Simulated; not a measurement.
NaAg₂: reading a single point

```xyz
6
Lattice="5.7347 0.0000 0.0000 2.8234 -4.6485 0.0000 0.0000 0.0000 17.3861" Properties=species:S:1:pos:R:3 pbc="T T T"
Ag    7.4879   -4.1041    3.8228
Ag    6.0765   -3.2712    1.3375
Ag    4.9646   -4.0145    3.8552
Ag    6.2925   -1.9278    3.7999
Na    0.2837   -0.2911    0.8145
Na    3.5614   -1.7045    1.9939
```

Single point with BLYP, no spin polarisation. Cutoff 420 eV, PAW datasets, 4×4×1 (shifted by 0, 0.5, 0 steps) k mesh, gaussian filling (width 0.0222 eV).

**Question.** Is there a gap?

**Answer.** It is a metal, with about 1.3 states/eV a cell as the mean within 0.25 eV of the Fermi level, mostly Ag s (50 %) and Na s (28 %).

**Question.** Which atom feels the largest force, and which way?

**Answer.** The largest is on Ag4: 3.67 eV/Å, components (0.20, 3.66, 0.19). It makes 150° with the line to a nearest neighbour, Ag3 at 2.47 Å, pointing away from it.

**Question.** Describe some of the short contacts.

**Answer.** Ag–Ag at 2.47 Å: least valence density 0.46 e/Å³ and ELF 0.18 there. Ag–Na at 3.03 Å: least valence density 0.08 e/Å³ and ELF 0.05 there. Na–Na at 3.07 Å: least valence density 0.03 e/Å³ and ELF 0.06 there, so no covalent bond. These are pseudo-fields; inside the PAW spheres they differ from the all-electron ones.

**Question.** Give the Bader charges.

**Answer.** Bader charges in e: Na +0.73, Ag -0.88 to -0.17. In the mean Na gives up most and Ag takes most.

**Question.** Is it stable against the elements?

**Answer.** 0.16 eV an atom against the elements' usual phases (free molecules for gases, crystals otherwise, with no correction for O₂ or N₂), so at this geometry it isn't bound against them. Relaxing would lower it.

Origin: a slab in vacuum, so it need not be a known compound. Caveats: the exchange-correlation potential is rough where the density is thin; the k mesh is coarse if the cell is a metal; atoms or cell far from equilibrium; forces of this functional can be a tenth off on these datasets; stress is the mean over slab and vacuum.

Timing: the run behind this (6 atoms in its input) needed 70 s on 2 threads of Arm Neoverse N1. The command was `dft run input.yaml --threads 2 --pin off --max-ram 2560MiB --backend cpu --events-out ev --progress --plain --runs-dir out`. The host was shared, so the time is rough. The program was a development build.
